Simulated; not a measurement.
# Two states of SrCrF₆

```
Sr F Cr
1.0
     3.71403    2.16288    2.45669
    -3.63110    2.16480    2.32725
     0.04313   -4.18834    2.26807
Sr F Cr
1 6 1
Direct
  0.49789 0.49998 0.49270
  0.25703 0.89528 0.25534
  0.25956 0.25619 0.89863
  0.89468 0.26271 0.25910
  0.73629 0.09888 0.74128
  0.11558 0.73626 0.73554
  0.74224 0.74824 0.11268
  0.99866 0.99167 0.99475
```

Method: r2SCAN; PAW, plane waves to 500 eV, 4×4×4 Γ-centred mesh, fermi-dirac occupations (width 0.1 eV), atoms fixed.

State A: Cr8 up (collinear spin). State B: no moments (no spin polarisation).

**Question.** Compare the two self-consistent states.

**Answer.** State A is lower by 197.0 meV an atom at zero smearing; in free energy at this smearing B lies +177.2 meV an atom from A.

| state | free energy (meV/atom) | largest moment in a small sphere (μB) | net moment (μB/cell) | gap on mesh (eV) | pressure (GPa) | largest force (eV/Å) |
| --- | --- | --- | --- | --- | --- | --- |
| A | 0.0 | 1.60 | 2.00 | 0.44 | -3.7 | 1.05 |
| B | 177.2 | 0.00 | 0.00 | metal | -4.3 | 0.94 |

Origin: a cell with some sites substituted, so it need not be a known compound. Caveats: the Fermi level lies in a narrow band between gaps, which spin or distortion may split; the k mesh is coarse if the cell is a metal.

Of two timed runs behind this (inputs of 8 atoms), the shorter needed 24 s of wall time and the longer 63 s, on one thread (processor not recorded). The program was a development build.
